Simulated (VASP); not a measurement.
Runs of VASP 6.6.1 on CrF2. The structure is trigonal, space group P-3m1 (No. 164). The conventional cell has a = 3.036 Å, b = 3.036 Å, c = 4.898 Å, α = 90.00°, β = 90.00°, γ = 120.00°. Around Cr (site symmetry -3m) lie 6 F at 2.14 Å. F (site symmetry 3m) is surrounded by 3 Cr at 2.14 Å. Measurements of this composition are mostly on another form, of space group No. 14.

| task | level | potentials or basis | cell | cutoff (eV) | gap on the mesh (eV) | pressure (GPa) | moment (μB) | relaxed volume (Å³/atom) |
| --- | --- | --- | --- | --- | --- | --- | --- | --- |
| band structure | RPBE | VASP PAW PBE potentials, release 64 (Cr_pv, F) | as given | 520 | - | - | 4.00 | - |
| band structure | PBE | VASP PAW PBE potentials, release 64 (Cr_pv, F) | as given | 520 | - | - | 4.00 | - |
| relaxation of cell and atoms | revPBE | VASP PAW PBE potentials, release 64 (Cr_pv, F) | relaxed | 600 | none | 0.0 | 4.00 | (a) |
| relaxation of cell and atoms | revPBE+D2 | VASP PAW PBE potentials, release 64 (Cr_pv, F) | relaxed | 600 | none | 0.0 | 4.00 | 12.49 |
| relaxation of cell and atoms | PBE | VASP PAW PBE potentials, release 64 (Cr_sv_GW, F_GW) | relaxed | 900 | none | 0.0 | 4.00 | 14.66 |

Alike in all rows: spin collinear, ferromagnetic start; k mesh 7 × 7 × 5; smearing fermi-dirac 0.05 eV.

**Question.** Estimate the missing entries.

**Answer.** (a) 17.02.

Caveats: a cell with one magnetic atom can't hold antiferromagnetic order, which such compounds often take; semilocal functionals often make such compounds metallic where correlation or magnetic order opens a gap, which also shifts bond lengths; the PAW data sets were made with another functional, which shifts forces and pressure a little (some runs); the volume moved by over 15 % at a fixed basis, so the end points are rough (some runs); atom-pairwise D2, TS and ULG terms overbind metals (some runs); pairwise dispersion overbinds metals, which lowers pressure and volume (some runs).

A k mesh can miss the band edges.

A gap of «none» marks a metal or a gap under the smearing width.

Not every run made on this cell is shown here.

Wall times with 3 atoms in the input: PBE band structure, 83 s; RPBE band structure, 1.8 min; revPBE cell relaxation, 6.4 min; revPBE+D2 cell relaxation, 6.9 min; PBE cell relaxation, 32 min. They ran on one MPI rank of AMD EPYC 7R43 (Zen 3) or Intel Xeon 6975P-C (Granite Rapids). Launch command: `mpirun -np 1 vasp_std > vasp.out`. Each time covers all that its run computed. The hosts were shared with other jobs, which can slow a run.
